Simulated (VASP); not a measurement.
# CdO (Pm-3m) in VASP: notebook

One crystal, CdO, is run at these levels: PBE; tasks: relaxation of cell and atoms.

All numbers are computed with VASP 6.6.1; they aren't measurements. Logs are shortened: lines on timing, memory, paths and dates and some standing lists are left out, and cuts for length are marked.

### 1 Starting point

It takes space group Pm-3m (No. 221, cubic). The conventional cell has a = 2.837 Å, b = 2.837 Å, c = 2.837 Å, α = 90.00°, β = 90.00°, γ = 90.00°. Around Cd (site symmetry m-3m) lie 8 O at 2.46 Å. O (site symmetry m-3m) has 8 Cd at 2.46 Å as nearest neighbours.

The cell was built by a generator and needn't be a form met in nature.

### 2 Relaxation of cell and atoms, PBE, target pressure 75 GPa, at which the enthalpy is minimised

INCAR

```
PREC = Accurate
ENCUT = 520
EDIFF = 1E-7
ISMEAR = 0
SIGMA = 0.1
LREAL = False
LASPH = True
NELM = 60
ALGO = Fast
ISIF = 3
LWAVE = False
LCHARG = False
GGA = PE
IBRION = 2
NSW = 80
EDIFFG = -0.002
PSTRESS = 750.0
```

KPOINTS

```
Automatic mesh
0
Gamma
  20 20 20
```

POSCAR

```
CdO
1.0
    2.8366973700      0.0000000000      0.0000000000
    0.0000000000      2.8366973700      0.0000000000
    0.0000000000      0.0000000000      2.8366973700
Cd O
1 1
Direct
    0.0000000000      0.0000000000      0.0000000000
    0.5000000000      0.5000000000      0.5000000000
```

Potentials or basis: VASP PAW PBE potentials, release 64 (Cd, O).

Command:

```bash
> cat potpaw_PBE.64/Cd/POTCAR potpaw_PBE.64/O/POTCAR > POTCAR
> mpirun -np 1 vasp_std > vasp.out
```

OUTCAR:

```text
PREC = Accurate
   ENCUT = 520
   EDIFF = 1E-7
   ISMEAR = 0
   LREAL = False
   LASPH = True
   NELM = 60
   ISIF = 3
   GGA = PE
   IBRION = 2
   NSW = 80
   EDIFFG = -0.002
   PSTRESS = 750.0

 ion  position               nearest neighbor table
   1  0.000  0.000  0.000-   2 2.46   2 2.46   2 2.46   2 2.46   2 2.46   2 2.46   2 2.46   2 2.46

   2  0.500  0.500  0.500-   1 2.46   1 2.46   1 2.46   1 2.46   1 2.46   1 2.46   1 2.46   1 2.46

  LATTYP: Found a simple cubic cell.
 ALAT       =     2.8366973700

  Lattice vectors:

 A1 = (   2.8366973700,   0.0000000000,   0.0000000000)
 A2 = (   0.0000000000,   2.8366973700,   0.0000000000)
 A3 = (   0.0000000000,   0.0000000000,   2.8366973700)

Analysis of symmetry for initial positions (statically):
=====================================================================
 Subroutine PRICEL returns:
 Original cell was already a primitive cell.

 Routine SETGRP: Setting up the symmetry group for a
 simple cubic supercell.

 Subroutine GETGRP returns: Found 48 space group operations
 (whereof 48 operations were pure point group operations)
 out of a pool of 48 trial point group operations.

The static configuration has the point symmetry O_h .

Analysis of symmetry for dynamics (positions and initial velocities):
=====================================================================
 Subroutine PRICEL returns:
 Original cell was already a primitive cell.

 Routine SETGRP: Setting up the symmetry group for a
 simple cubic supercell.

 Subroutine GETGRP returns: Found 48 space group operations
 (whereof 48 operations were pure point group operations)
 out of a pool of 48 trial point group operations.

The dynamic configuration has the point symmetry O_h .

 Subroutine INISYM returns: Found 48 space group operations
 (whereof 48 operations are pure point group operations),
 and found     1 'primitive' translations

----------------------------------------------------------------------------------------

                                     Primitive cell

  volume of cell :      22.8265

  direct lattice vectors                    reciprocal lattice vectors
     2.836697370  0.000000000  0.000000000     0.352522624  0.000000000  0.000000000
     0.000000000  2.836697370  0.000000000     0.000000000  0.352522624  0.000000000
     0.000000000  0.000000000  2.836697370     0.000000000  0.000000000  0.352522624

  length of vectors
     2.836697370  2.836697370  2.836697370     0.352522624  0.352522624  0.352522624

  position of ions in fractional coordinates (direct lattice)
     0.000000000  0.000000000  0.000000000
     0.500000000  0.500000000  0.500000000

  ion indices of the primitive-cell ions
   primitive index   ion index
                 1           1
                 2           2

----------------------------------------------------------------------------------------

 KPOINTS: Automatic mesh

Automatic generation of k-mesh.
 Grid dimensions read from file:
 generate k-points for:   20   20   20

 Generating k-lattice:

  Cartesian coordinates                     Fractional coordinates (reciprocal lattice)
     0.017626131  0.000000000  0.000000000     0.050000000  0.000000000  0.000000000
     0.000000000  0.017626131  0.000000000     0.000000000  0.050000000  0.000000000
     0.000000000  0.000000000  0.017626131     0.000000000  0.000000000  0.050000000

  Length of vectors
     0.017626131  0.017626131  0.017626131

  Shift w.r.t. Gamma in fractional coordinates (k-lattice)
     0.000000000  0.000000000  0.000000000

 Subroutine IBZKPT returns following result:
 ===========================================

 Found    286 irreducible k-points:

 Following reciprocal coordinates:
            Coordinates               Weight
  0.000000  0.000000  0.000000      1.000000
  0.050000  0.000000  0.000000      6.000000
  0.100000  0.000000  0.000000      6.000000
  0.150000  0.000000  0.000000      6.000000
  0.200000  0.000000  0.000000      6.000000
  0.250000  0.000000  0.000000      6.000000
[... 16 lines left out ...]
  0.150000  0.100000  0.000000     24.000000
  0.200000  0.100000  0.000000     24.000000
 [... further k-points ...]
   k-points           NKPTS =    286   k-points in BZ     NKDIM =    286   number of bands    NBANDS=     13
   number of dos      NEDOS =    301   number of ions     NIONS =      2
   total plane-waves  NPLWV =  13824
   dimension x,y,z NGX =    24 NGY =   24 NGZ =   24
   dimension x,y,z NGXF=    48 NGYF=   48 NGZF=   48
   ions per type =               1   1
   NGX,Y,Z   is equivalent  to a cutoff of  14.07, 14.07, 14.07 a.u.
   NGXF,Y,Z  is equivalent  to a cutoff of  28.13, 28.13, 28.13 a.u.
 SYSTEM =  unknown system
   PREC   = accura    normal or accurate (medium, high low for compatibility)
   ISTART =      0    job   : 0-new  1-cont  2-samecut
   ICHARG =      2    charge: 1-file 2-atom 10-const
   ISPIN  =      1    spin polarized calculation?
   LNONCOLLINEAR =      F non collinear calculations
   LSORBIT =      F    spin-orbit coupling
   LASPH  =      T    aspherical Exc in radial PAW
   ENCUT  =  520.0 eV  38.22 Ry    6.18 a.u.   5.27  5.27  5.27*2*pi/ulx,y,z
   NELM   =     60;   NELMIN=  2; NELMDL= -5     # of ELM steps
   EDIFF  = 0.1E-06   stopping-criterion for ELM
   LREAL  =      F    real-space projection
   EDIFFG = -.2E-02   stopping-criterion for IOM
   NSW    =     80    number of steps for IOM
   IBRION =      2    ionic relax: 0-MD 1-quasi-New 2-CG
   NFREE  =      1    steps in history (QN), initial steepest desc. (CG)
   ISIF   =      3    stress and relaxation
   ISYM   =      2    0-nonsym 1-usesym 2-fastsym
   POTIM  = 0.5000    time-step for ionic-motion
   TEBEG  =    0.0;   TEEND  =   0.0 temperature during run
   PSTRESS=  750.0 pullay stress
   NELECT =      18.0000    total number of electrons
   NUPDOWN=      -1.0000    fix difference up-down
   EMIN   =  10.00;   EMAX   =-10.00  energy-range for DOS
   EFERMI =   0.00;   METHOD = LEGACY
   ISMEAR =     0;   SIGMA  =   0.10  broadening in eV -4-tet -1-fermi 0-gaus
   EFERMI_NEDOS =   21; number of points for ismear=-14 and -15
   IALGO  =     68    algorithm
   IMIX   =      4    mixing-type and parameters
     AMIX     =   0.40;   BMIX     =  1.00
     AMIX_MAG =   1.60;   BMIX_MAG =  1.00
  volume/ion in A,a.u.               =      11.41        77.02
  Fermi-wavevector in a.u.,A,eV,Ry     =   1.512467  2.858149 31.124107  2.287557
  Thomas-Fermi vector in A             =   2.622388
   LORBIT       =      0    0 simple, 1 ext, 2 COOP (PROOUT), +10 PAW based schemes
   GGA     = PE    functional components
   LHFCALC =     F    Hartree Fock is set to
   AEXX    =    0.0000 exact exchange contribution
   IVDW    =     0    specifies the selected vdW correction
   LEPSILON=     F    determine dielectric tensor
   LRPA    =     F    only Hartree local field effects (RPA)
 conjugate gradient relaxation of ions
 non-spin polarized calculation
 RMM-DIIS sequential band-by-band and
 Gauss-broadening in eV      SIGMA  =   0.10
  energy-cutoff  :      520.00
  volume of cell :       22.83
 maximum number of plane-waves:       628
 NGX is ok and might be reduce to    24
   NGX = 11   NGY = 11   NGZ = 11

--------------------------------------- Ionic step        1  -------------------------------------------

 number of electron      18.0000012 magnetization

 Free energy of the ion-electron system (eV)
  ---------------------------------------------------
  ext. energy  EPLUGINS =         0.00000000
  ---------------------------------------------------
  free energy    TOTEN  =        -6.80346793 eV

  energy without entropy =       -6.80260803  energy(sigma->0) =       -6.80303798

 E-fermi :   3.3253     XC(G=0): -12.5860

 val. band max:        3.3041794116   @ k =   0.0500   0.0500   0.0500
 cond. band min:       3.3624994226   @ k =   0.1000   0.0000   0.0000
 fundamental gap:      0.0583200110
 Fermi energy:         3.3253081162

 k-point     1 :       0.0000    0.0000    0.0000
  band No.  band energies     occupation
      1     -14.5518      2.00000
      2      -5.2429      2.00000
      3      -5.2429      2.00000
      4      -3.3410      2.00000
      5      -3.3410      2.00000
      6      -3.3410      2.00000
      7       2.0298      2.00000
      8       2.0298      2.00000
      9       2.0298      2.00000
     10       2.0395      2.00000
     11      18.0163      0.00000
     12      18.0163      0.00000
     13      20.3947      0.00000
[... 859 lines left out ...]
 POSITION                                       TOTAL-FORCE (eV/Angst)
 -----------------------------------------------------------------------------------
      0.00000      0.00000      0.00000         0.000000      0.000000      0.000000
      1.34859      1.34859      1.34859        -0.000000     -0.000000      0.000000
 -----------------------------------------------------------------------------------
    total drift:                                0.000000      0.000000     -0.000000

  FREE ENERGIE OF THE ION-ELECTRON SYSTEM (eV)
  ---------------------------------------------------
  free  energy   TOTEN  =        -6.0486053081 eV

  energy  without entropy=       -6.0482855790  energy(sigma->0) =       -6.04844544

  enthalpy is  TOTEN    =         3.1363542398 eV   P V=        9.1849595480

[... ionic steps 4 to 13 ...]

--------------------------------------- Ionic step       14  -------------------------------------------

 number of electron      18.0000007 magnetization

------------------------ aborting loop because EDIFF is reached ----------------------------------------

  FORCE on cell =-STRESS in cart. coord.  units (eV):
  Direction    XX          YY          ZZ          XY          YZ          ZX
  --------------------------------------------------------------------------------------
  -------------------------------------------------------------------------------------
  Total        8.8773039      8.8773039      8.8773039      0.0000000     -0.0000000      0.0000000
  in kB      745.0920414    745.0920414    745.0920414      0.0000000     -0.0000000      0.0000000
  external PRESSURE =      -4.9079586 kB  Pullay stress =     750.0000000 kB

 VOLUME and BASIS-vectors are now :
 -----------------------------------------------------------------------------
  energy-cutoff  :      520.00
  volume of cell :       19.09
      direct lattice vectors                 reciprocal lattice vectors
     2.672558677  0.000000000  0.000000000     0.374173263 -0.000000000 -0.000000000
     0.000000000  2.672558677 -0.000000000    -0.000000000  0.374173263 -0.000000000
     0.000000000  0.000000000  2.672558677    -0.000000000  0.000000000  0.374173263
[... 46 lines left out ...]
  FREE ENERGIE OF THE ION-ELECTRON SYSTEM (eV)
  ---------------------------------------------------
  free  energy   TOTEN  =        -5.8084593037 eV

  energy  without entropy=       -5.8082124445  energy(sigma->0) =       -5.80833587

  enthalpy is  TOTEN    =         3.1150863491 eV   P V=        8.9235456528

--------------------------------------- Ionic step       16  -------------------------------------------

 number of electron      18.0000008 magnetization

 Free energy of the ion-electron system (eV)
  ---------------------------------------------------
  ext. energy  EPLUGINS =         0.00000000
  ---------------------------------------------------
  free energy    TOTEN  =        -5.81071779 eV

  energy without entropy =       -5.81047084  energy(sigma->0) =       -5.81059432

 E-fermi :   5.3432     XC(G=0): -13.6859

 val. band max:        5.2786989674   @ k =   0.5000   0.0000   0.0000
 cond. band min:       5.5423270058   @ k =   0.0500   0.0500   0.0000
 fundamental gap:      0.2636280384
 Fermi energy:         5.3431504953

 k-point     1 :       0.0000    0.0000    0.0000
  band No.  band energies     occupation
      1     -14.1529      2.00000
      2      -4.1683      2.00000
      3      -4.1683      2.00000
      4      -1.4305      2.00000
      5      -1.4305      2.00000
      6      -1.4305      2.00000
      7       3.4229      2.00000
      8       3.4229      2.00000
      9       3.4229      2.00000
     10       4.8547      2.00000
     11      21.1516      0.00000
     12      21.1516      0.00000
     13      24.8846      0.00000
[... 390 lines left out ...]
 POSITION                                       TOTAL-FORCE (eV/Angst)
 -----------------------------------------------------------------------------------
      0.00000      0.00000      0.00000        -0.000000     -0.000000      0.000000
      1.33578      1.33578      1.33578         0.000000      0.000000      0.000000
 -----------------------------------------------------------------------------------
    total drift:                                0.000000      0.000000     -0.000000

  FREE ENERGIE OF THE ION-ELECTRON SYSTEM (eV)
  ---------------------------------------------------
  free  energy   TOTEN  =        -5.8107177927 eV

  energy  without entropy=       -5.8104708381  energy(sigma->0) =       -5.81059432

  enthalpy is  TOTEN    =         3.1150842424 eV   P V=        8.9258020350

 reached required accuracy - stopping structural energy minimisation
```

Run time: 9 min. Hardware: 1 thread of Intel Xeon Platinum 8259CL at 2.50GHz (Skylake/Cascade Lake), shared host; peak memory 0.23 GiB.

What came out:

```yaml
Free_energy: -5.8107 eV
Relaxed_volume: 9.53 Å³/atom
Relaxed_cell: a = 2.672 Å, b = 2.672 Å, c = 2.672 Å, α = 90.00°, β = 90.00°, γ = 90.00°
Space_group_after_relaxing_to_0.05_Å: Pm-3m (No. 221)
Energy_change_on_relaxing_the_enthalpy_is_what_falls: +496.4 meV/atom
Ionic_steps: 16
Pressure_after_relaxing: 75.0 GPa
Band_gap_on_the_k_mesh: none (metal or under the smearing width)
```

The path:
```csv
step,energy change (eV),largest force (eV/Å),pressure (GPa),volume (Å³)
1,0.0000,0.0000,18.20,22.83
2,12.5971,0.0000,632.17,11.90
3,0.7549,0.0000,62.94,19.62
4,0.8829,0.0000,69.48,19.31
5,0.9944,0.0000,75.08,19.06
6,0.9616,0.0000,73.44,19.13
7,0.9639,0.0000,73.57,19.13
8,0.9709,0.0000,73.92,19.11
9,0.9711,0.0000,73.92,19.11
10,0.9714,0.0000,73.95,19.11
11,0.9722,0.0000,73.99,19.11
12,0.9737,0.0000,74.06,19.11
13,0.9767,0.0000,74.21,19.10
14,0.9828,0.0000,74.51,19.09
15,0.9950,0.0000,75.11,19.06
16,0.9928,0.0000,75.01,19.07
```

Final structure:
```
Cd O
1.0
     2.67156    0.00000    0.00000
     0.00000    2.67156    0.00000
     0.00000    0.00000    2.67156
Cd O
1 1
Direct
  0.00000 0.00000 0.00000
  0.50000 0.50000 0.50000
```

Caveat: the cell is relaxed towards a set pressure, so the enthalpy falls and the energy may rise; the volume moved by over 15 % at a fixed basis, so the end points are rough.

### 3 Relaxation of cell and atoms, PBE, target pressure 75 GPa, at which the enthalpy is minimised

This run uses another cell than the first one, of 9.53 Å³/atom, 0.835 times its volume.

INCAR is that of step 2.

KPOINTS is that of step 2.

POSCAR

```
CdO                                     
1.0
    2.6715636342      0.0000000000      0.0000000000
    0.0000000000      2.6715636342     -0.0000000000
    0.0000000000      0.0000000000      2.6715636342
  Cd              O             
     1     1
Direct
     0.0000000000000000    0.0000000000000000    0.0000000000000000
     0.5000000000000000    0.5000000000000000    0.5000000000000000
```

Potentials or basis: VASP PAW PBE potentials, release 64 (Cd, O).

Command:

```bash
> cat potpaw_PBE.64/Cd/POTCAR potpaw_PBE.64/O/POTCAR > POTCAR
> mpirun -np 1 vasp_std > vasp.out
```

It took 1.7 min on 1 thread of Intel Xeon Platinum 8259CL at 2.50GHz (Skylake/Cascade Lake), shared host; peak memory 0.2 GiB.

It converged, with:

```yaml
Free_energy: -5.8100 eV
Relaxed_volume: 9.54 Å³/atom
Relaxed_cell: a = 2.672 Å, b = 2.672 Å, c = 2.672 Å, α = 90.00°, β = 90.00°, γ = 90.00°
Space_group_after_relaxing_to_0.05_Å: Pm-3m (No. 221)
Energy_change_on_relaxing_the_enthalpy_is_what_falls: -3.1 meV/atom
Ionic_steps: 3
Pressure_after_relaxing: 75.0 GPa
Band_gap_on_the_k_mesh: none (metal or under the smearing width)
```

Step by step:
| step | energy change (eV) | largest force (eV/Å) | pressure (GPa) | volume (Å³) |
| --- | --- | --- | --- | --- |
| 1 | 0.0000 | 0.0000 | 75.33 | 19.07 |
| 2 | -0.0251 | 0.0000 | 74.05 | 19.12 |
| 3 | -0.0062 | 0.0000 | 74.99 | 19.08 |

Final structure:
```
Cd O
1.0
     2.67218    0.00000    0.00000
     0.00000    2.67218    0.00000
     0.00000    0.00000    2.67218
Cd O
1 1
Cartesian
  0.0000 0.0000 0.0000
  1.3361 1.3361 1.3361
```

Levels at points of the mesh, in eV from the Fermi level:
| k point | band 6 | band 7 | band 8 | band 9 | band 10 | band 11 | band 12 | band 13 |
| --- | --- | --- | --- | --- | --- | --- | --- | --- |
| (0.00, 0.00, 0.00) | -6.77 | -1.92 | -1.92 | -1.92 | -0.49 | 15.80 | 15.80 | 19.53 |
| (0.50, 0.00, 0.00) | -6.68 | -4.71 | -0.06 | -0.06 | 5.48 | 7.62 | 14.94 | 16.92 |
| (0.50, 0.50, 0.00) | -6.08 | -5.63 | -5.63 | -0.93 | 4.59 | 10.80 | 10.80 | 16.87 |
| (0.50, 0.50, 0.50) | -6.03 | -0.80 | -0.80 | -0.80 | 6.06 | 6.06 | 6.06 | 13.25 |

Caveat: the cell is relaxed towards a set pressure, so the enthalpy falls and the energy may rise.

[end of part 1 of 2]
